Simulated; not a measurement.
Level of theory: DFT PBE, scalar-relativistic, plane waves, PAW. Settings: cutoff 420 eV, Γ-centred meshes spaced at most about 0.3 Å⁻¹, and about 0.25 Å⁻¹ or finer for metals (2π included), Gaussian smearing. No spin polarisation.

Each guess is relaxed in cell and atoms at zero pressure, on a coarse mesh first where it starts far from rest and then on a converged one. The steps can't lower the symmetry of the start, but it can rise. Energies are static (0 K, no zero-point motion).

Two unrelaxed guesses for La₃LuO₂:

A.

```yaml
crystal:
  lattice:
    - [4.74145, 0.00000, 0.00000]
    - [-2.37073, 4.10622, 0.00000]
    - [0.00000, 0.00000, 7.58279]
  atoms:
    - { symbol: La, position: [0.00000, 0.00000, 0.50000] }
    - { symbol: La, position: [0.66667, 0.33333, 0.35334] }
    - { symbol: La, position: [0.33333, 0.66667, 0.64666] }
    - { symbol: Lu, position: [0.00000, 0.00000, 0.00000] }
    - { symbol: O, position: [0.66667, 0.33333, 0.74453] }
    - { symbol: O, position: [0.33333, 0.66667, 0.25547] }
```

B.

```yaml
crystal:
  lattice:
    - [-3.29425, 3.29425, 3.75924]
    - [3.29425, -3.29425, 3.75924]
    - [3.29425, 3.29425, -3.75924]
  atoms:
    - { symbol: La, position: [0.50000, 0.00000, 0.50000] }
    - { symbol: La, position: [0.00000, 0.50000, 0.50000] }
    - { symbol: La, position: [0.00000, 0.00000, 0.00000] }
    - { symbol: Lu, position: [0.50000, 0.50000, 0.00000] }
    - { symbol: O, position: [0.75000, 0.25000, 0.50000] }
    - { symbol: O, position: [0.25000, 0.75000, 0.50000] }
```

Task: Where do they end, and which end is lower?

Result: A ends lower, by 1.12 eV/atom. A: P-3m1 at 24.6 Å³/atom → P-3m1 at 23.8 Å³/atom; B: I4/mmm at 27.2 Å³/atom → I4/mmm at 38.4 Å³/atom. Counting O atoms around La and Lu (those within 1.25 times the shortest such distance or 1.15 times the sum of covalent radii, 1.27 where that leaves under three; a plus sign parts nearer from farther groups; the shortest distance is added where it exceeds 1.18 times the sum of covalent radii; a slash parts the counts of unlike sites), the end of A has La 3/6, Lu 6+6 from 5.1 Å and the end of B has La 2/8 from 4.2 Å, Lu 8 from 4.2 Å. End of A. Conventional cell: a = 3.699 Å, c = 12.035 Å. La on a site of symmetry -3m has 6 O at 2.56 Å and 12 La at 3.63–3.70 Å; Lu has 6 Lu at 3.70 Å and 6 La at 3.75 Å; O has 6 La at 2.56–2.62 Å; 1 more site not described. End of B. Conventional cell: a = 7.281 Å, c = 8.684 Å. Around La on a site of symmetry mmm lie 2 O at 2.17 Å, 2 La at 3.64 Å, 2 Lu at 3.64 Å and 2 La at 4.34 Å; around Lu lie 4 La at 3.64 Å, 8 O at 4.24 Å and 2 La at 4.34 Å; O has 2 La at 2.17 Å, 4 La at 4.24 Å and 4 Lu at 4.24 Å; 1 more site not described.

Ends held by symmetry can be saddle points.
